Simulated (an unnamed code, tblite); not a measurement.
# CaSn2Te3 with GFN1-xTB from a Python script

These are simulated results from tblite 0.8.0, not measurements. The cell was built from a prototype and was relaxed with r2SCAN in plane waves (unnamed code). It may be hypothetical. All runs are without spin polarisation.

The symmetry is I4/mmm (No. 139, tetragonal); conventional cell a = 4.508 Å, c = 19.228 Å, 32.56 Å³ an atom. Sn has 6 Te at 3.19–3.20 Å; Te has 5 Sn at 3.19–3.20 Å and 1 Ca at 3.21 Å; Te has 4 Ca at 3.19 Å and 2 Sn at 3.20 Å; Ca has 6 Te at 3.19–3.21 Å.

tblite solves periodic systems at the zone centre alone, so the script builds a cluster of 2×2×1 conventional cells (48 atoms), which folds in a coarse mesh of k points.

run.py reads:

```python
import json
from ase import Atoms
from ase.build import make_supercell
from ase.units import Bohr, GPa, Hartree
from tblite.interface import Calculator

atoms = Atoms(['Sn', 'Te', 'Sn', 'Te', 'Ca', 'Te'],
              cell=[[-2.2538156, 2.2538156, 9.61399956], [2.2538156, -2.2538156, 9.61399956], [2.2538156, 2.2538156, -9.61399956]],
              scaled_positions=[[0.833448278, 0.833448278, 0.0], [0.66693627, 0.66693627, 0.0], [0.166551722, 0.166551722, 0.0], [0.0, 0.0, 0.0], [0.5, 0.5, 0.0], [0.33306373, 0.33306373, 0.0]],
              pbc=True)
cluster = make_supercell(atoms, [[0, 2, 2], [2, 0, 2], [1, 1, 0]])
calc = Calculator('GFN1-xTB', cluster.numbers, cluster.positions / Bohr, lattice=cluster.cell[:] / Bohr, periodic=cluster.pbc)
calc.set('temperature', 0.02 / Hartree)
calc.set('max-iter', 150)
res = calc.singlepoint()
levels = res.get('orbital-energies') * Hartree
nv = round(res.get('orbital-occupations').sum() / 2)
cells = len(cluster) // len(atoms)
out = {'energy_per_cell': res.get('energy') * Hartree / cells, 'homo': levels[nv - 1], 'lumo': levels[nv],
       'stress': (-res.get('virial') * Hartree / cluster.get_volume() / GPa).tolist(), 'charges': res.get('charges')[:len(atoms)].tolist(), 'electrons': 2 * nv / cells}
json.dump(out, open('results.json', 'w'))
for key, value in out.items():
    print(key, value)
```

Command: `python run.py`.

Output:

```
------------------------------------------------------------
  cycle        total energy    energy error   density error
------------------------------------------------------------
      1     -137.4637633438  -1.3711079E+02   5.6215941E-01
      2     -138.6822377012  -1.2184744E+00   2.9878534E-01
      3     -138.8601040546  -1.7786635E-01   1.7347692E-01
      4     -138.8861988337  -2.6094779E-02   3.1737276E-02
      5     -138.9076303091  -2.1431475E-02   9.6256221E-03
      6     -138.9080216958  -3.9138673E-04   3.1230307E-03
      7     -138.9079252219   9.6473877E-05   9.9658990E-04
      8     -138.9080406628  -1.1544084E-04   1.9812774E-04
      9     -138.9080400126   6.5020197E-07   1.3394026E-04
     10     -138.9080415874  -1.5748645E-06   1.0826895E-04
     11     -138.9080418999  -3.1243158E-07   1.5299767E-05
------------------------------------------------------------

energy_per_cell -472.48504375322534
homo -10.764559829602975
lumo -9.675652067834791
stress [[-6.738804139592222, 3.1653842530559996e-06, -3.50800310516443e-06], [3.165384253082202e-06, -6.738804139588418, -3.5080030681492597e-06], [-3.5080031051585886e-06, -3.508003068140118e-06, -18.64587418950989]]
charges [0.17227200171528428, -0.16307172618478608, 0.17230870873613408, -0.15380249745535485, 0.13536411951756766, -0.16311238286009966]
electrons 28.0
```

The cycle table is in hartree for the whole cluster, and the lines after it are in eV (the energy for one cell). The printed stress is in GPa and positive in compression, and the pressure is its mean diagonal.

GFN1-xTB gives a gap of 1.09 eV. On the same cell, plane-wave PBE (unnamed code, 8×8×8 k points and the special points) gives a gap of 0.49 eV and r2SCAN a gap of 0.60 eV; on shared hosts these took about 29 and 72 core-seconds on the 6-atom cell. Spin-orbit coupling, left out in all these runs, can cut or reorder the gap by tenths of an eV, up to about 1 eV with Pb or Bi. xTB was fitted to molecules, so gaps, charges and pressures of solids can be far off, and the gap also depends on the size of the cluster.

The same script was run on cells scaled at fixed shape and fractional coordinates:

```json
{"volume (Å³/atom)": "28.65", "energy (meV/atom)": "-183.4", "pressure (GPa, positive in compression)": "-3.55", "gap (eV)": "0.99"}
{"volume (Å³/atom)": "30.60", "energy (meV/atom)": "-113.4", "pressure (GPa, positive in compression)": "-7.71", "gap (eV)": "1.12"}
{"volume (Å³/atom)": "32.56", "energy (meV/atom)": "0.0", "pressure (GPa, positive in compression)": "-10.71", "gap (eV)": "1.09"}
{"volume (Å³/atom)": "34.51", "energy (meV/atom)": "143.3", "pressure (GPa, positive in compression)": "-12.54", "gap (eV)": "1.00"}
{"volume (Å³/atom)": "36.46", "energy (meV/atom)": "298.0", "pressure (GPa, positive in compression)": "-13.23", "gap (eV)": "0.85"}
```

The minimum lies beyond the smallest of these volumes.

xTB was fitted mostly to molecules, and a small cluster samples few k points, so gaps, pressures and kinks along a curve can be far from a solid's.

Spin-orbit coupling is left out, which matters wherever the heavy atoms make up the band edges.
